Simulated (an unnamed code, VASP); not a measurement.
## Fe: VASP beside the unnamed code

```xyz
1
Lattice="-1.3808 1.3808 1.3808 1.3808 -1.3808 1.3808 1.3808 1.3808 -1.3808" Properties=species:S:1:pos:R:3 pbc="T T T"
Fe    0.0000    0.0000    0.0000
```

Alike in both runs: task single point; functional PBE; k mesh 16 × 16 × 16; occupations methfessel-paxton of order 1, width 0.1 eV; no spin polarisation.

|  | VASP | unnamed code |
| --- | --- | --- |
| version | VASP 6.6.1 | unnamed code |
| potentials or method | VASP PAW PBE potentials, release 64 (Fe) | plane waves (420 eV) with PAW, scalar-relativistic |
| plane-wave cutoff (eV) | 520 | 420 |
| valence electrons in the cell | 8 | 16 |

|  | VASP | unnamed code | unnamed code less VASP |
| --- | --- | --- | --- |
| pressure (GPa) | -1.6 | -1.1 | +0.57 |

With one functional, cell and mesh, what is left measures potentials, basis and numerics. The two sets of potentials don't hold the same shells in valence.

Caveats: the run has no spin polarisation. Spin polarisation is off, so any magnetic state and its effect on volume and gap are missing.

How long it took:

|  | VASP | unnamed code |
| --- | --- | --- |
| wall time | not given | 2.1 s |
| run on | 1 core | 1 thread |
| processor | Intel Xeon Platinum 8488C (Sapphire Rapids) | Intel Xeon Platinum 8259CL (Skylake/Cascade Lake) |
| launch command | `mpirun -np 1 vasp_std > vasp.out` | `dft run input.yaml --threads 1 --pin off --max-ram 3584MiB --backend cpu --events-out ev --progress --plain --runs-dir out` |

Each time is that of a single run on a shared host, so it is rough. A run may also have computed things that aren't shown. The unnamed code was a development build.
